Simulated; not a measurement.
# In2SbAs: balancing the decomposition

Method: DFT PBE, scalar-relativistic, plane waves, PAW. All cells share a 420 eV cutoff and Γ-centred k meshes spaced at most about 0.3 Å⁻¹ (about 0.25 or finer for metals, 2π included). No spin polarisation.

Energies over the elements count from the elements' standard structures at the same level, with no fitted energy shifts.

These are static total energies at zero pressure. These runs have no spin–orbit coupling, which can matter for Sb. The reference form of As is held partly by dispersion forces, which this level lacks.

A trial structure of In2SbAs (reached from: As/Sb ordered on a cell of InSb; relaxed: space group Amm2 (No. 38), a = 2.971 Å, b = 11.162 Å, c = 6.529 Å) has a formation energy of 0.093 eV/atom. It holds Sb–Sb chains (shortest 2.97 Å). At its composition the lowest mixture among the elements and 9 reference phases computed alike (others may be missing) consists of these:

| phase | source | ΔE_f (eV/atom) |
| --- | --- | --- |
| InAs (F-43m) | COD | -0.244 |
| InSb (F-43m) | COD | -0.128 |

Question: Write the balanced decomposition and find its energy per atom, per formula unit and per mole of formula units.

Answer: Balancing In, Sb and As gives In2SbAs → InAs + InSb. The left side holds 4 atoms, and the products take 2/4 (InAs) and 2/4 (InSb) of them. The mixture therefore lies at 2/4 × (-0.244) + 2/4 × (-0.128) = -0.186 eV/atom. The reaction energy is -0.186 − (0.093) = -0.279 eV/atom. Times 4 atoms that is -1.116 eV per In2SbAs, and times 96.485 it is -108 kJ per mole of In2SbAs. Decomposition is downhill, so the trial structure is unstable against this mixture.
